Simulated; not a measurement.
A single-point calculation of ZrSe2 as a 1T monolayer with the program, at the level PBE. The cell was relaxed with r2SCAN and then strained (uniaxial +3.0 % along x, other directions held), with the atoms relaxed again with r2SCAN; k points keep the names of the unstrained zone.

input.yaml:
```yaml
crystal:
  lattice:
    - [3.9256334177, 0.0, 0.0]
    - [-1.9628167089, 3.3006779279, 0.0]
    - [0.0, 0.0, 30.8140443112]
  atoms:
    - { symbol: Zr, position: [0.0, 0.0, 0.2920746108] }
    - { symbol: Se, position: [0.3353773751, 0.6707547503, 0.3418531144] }
    - { symbol: Se, position: [0.6646226249, 0.3292452497, 0.2422961072] }
  periodic: [true, true, false]
kpoints:
  mp_grid: { grid: [12, 12, 1] }
  band_path:
    path: [[0.0, 0.0, 0.0], [0.5, 0.0, 0.0], [0.3333333333, 0.3333333333, 0.0]]
    npoints: 1
hamiltonian:
  xc: pbe
scf:
  occupations: { method: fermi_dirac, width: 0.02 }
  n_extra_bands: 4
output:
  forces: true
  stress: true
  eigenvalues: true
```

Run as `dft run input.yaml --threads 2 --pin off --max-ram 20275MiB --backend cpu --events-out ev --progress --plain --runs-dir out`. It took 10 s on 2 threads of AMD EPYC 7R13 Processor (Zen 3), with other jobs on the host, load about 1.3 per core; peak host memory 0.99 GiB.

Output, abridged:
```
Pseudopotential: Zr, paw, valence charge 12, recommended cutoff 420 eV (normal)
Pseudopotential: Se, paw, valence charge 16, recommended cutoff 420 eV (normal)
Functional definition: PBE
Crystal: 3 atoms, lattice volume = 399.265 Å³
Basis set: ecut = 420 eV, 7879 PW (Γ)
Bands: 26, of which v1, the nominal top of the filled ones, is band 22 counted from 1 (21 counted from 0)
Symmetry: 4 space group operations
Space group: C2/m (ITA 12)
k-points: 43 of 144
Free energy (F): -15126.032377 eV
Fermi energy:    -5.393255 eV
--- Per-component energies (eV) ---
  E_band       = -1525.572089
  E_kinetic    = 568.461213
  E_local      = -88124.835068
  E_nonlocal   = -1114.191884
  E_hartree    = 43586.421536
  E_xc         = -370.393075
  E_vxc        = -387.534742
  E_paw        = -6775.240552
  E_vpaw       = 359.686891
  E_ewald      = 37103.746619
--- Forces (eV/Å), atoms counted from 1 ---
  atom   1  Zr      0.00000      0.00000      0.00000
  atom   2  Se      0.00000      0.00946      0.15413
  atom   3  Se      0.00000    -0.00946    -0.15413
--- 2D stress c σ (N/m, compression-positive) ---
       -1.637233       0.000000       0.000000
        0.000000      -0.244529       0.000000
        0.000000       0.000000       0.000000
  P = ½ c Tr σ = -0.9409 N/m
```

bands.tsv, columns around the gap (it counts bands from 0):
```tsv
# k_distance	band_17	band_18	band_19	band_20	band_21	band_22	band_23	band_24	band_25
# fermi_ev = -5.393255
# [0, 0, 0] at k_distance = 0.000000
# [0.5, 0, 0] at k_distance = 0.931088
# [0.3333333333, 0.3333333333, 0] at k_distance = 1.476654
# levels_relative_to = fermi_ev
0.000	-3.001	-2.848	-1.256	-0.474	-0.321	0.694	0.860	1.534	4.193
0.931	-3.329	-2.709	-2.621	-1.712	-1.379	0.342	2.043	2.415	4.408
1.477	-3.638	-3.630	-2.340	-2.223	-2.141	1.367	2.075	2.165	3.961
```
In order the rows are Γ, M, K.

The PBE gap is indirect, 0.66 eV (Γ to M), below the direct gap of 1.01 eV at Γ. The mean in-plane stress at these positions is -0.94 N/m, compression counted positive. The largest force is 0.15 eV/Å.

All values are calculated for a non-magnetic cell, which may be hypothetical.

The runs are scalar-relativistic, without spin-orbit coupling.
